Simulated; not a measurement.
Rocksalt TlBr was relaxed with 5 functionals, cell and atoms free, the symmetry of the start kept (meshes: PBE 8×8×8, r2SCAN 6×6×6, PBEsol 6×6×6, LDA 6×6×6, HSE06 4×4×4). Spin-unpolarised throughout. Whether this structure exists isn't addressed.

The HSE06 result:
Space group Fm-3m (No. 225). a = 6.759 Å, b = 6.759 Å, c = 6.759 Å, α = 90.00°, β = 90.00°, γ = 90.00°
```tsv
atom	site	symmetry	x	y	z
Tl	4a	m-3m	0.0000	0.0000	0.0000
Br	4b	m-3m	0.5000	0.0000	0.0000
```

The symmetry is Fm-3m (No. 225, cubic); conventional cell a = 6.759 Å, 38.60 Å³ an atom. Tl has 6 Br at 3.38 Å; Br has 6 Tl at 3.38 Å.

Question: How does the cell change with PBE?

Answer: a = 6.771 Å; the volume differs by +0.6 % from HSE06's. Around Tl lie 6 Br at 3.39 Å; around Br lie 6 Tl at 3.39 Å.

Question: What lattice does LDA give?

Answer: a = 6.423 Å; the volume differs by -14.2 % from HSE06's. Tl is surrounded by 6 Br at 3.21 Å; Br is surrounded by 6 Tl at 3.21 Å.

Question: Held at the r2SCAN cell, what mean stress do LDA and PBE find, and does its sign point to their own minimum?

Answer: Yes. LDA -2.33 GPa, and its relaxed volume is -11.2 % from r2SCAN's; PBE +0.74 GPa, and its relaxed volume is +4.1 % from r2SCAN's. Compression counts positive, so a positive stress asks for a larger cell.

Wall time of the runs with 2 atoms in the input: LDA single point, 0.97 s; PBE band structure, 1.5 s; PBEsol relaxation, 3.4 s; LDA relaxation, 3.5 s; r2SCAN relaxation, 6.9 s; PBE relaxation, 7.7 s; HSE06 relaxation, 33 s. They ran on 2 threads of Arm Neoverse V1. The times give a sense of scale, and aren't a controlled comparison. The hosts were shared, so the times are rough. The program was a development build.
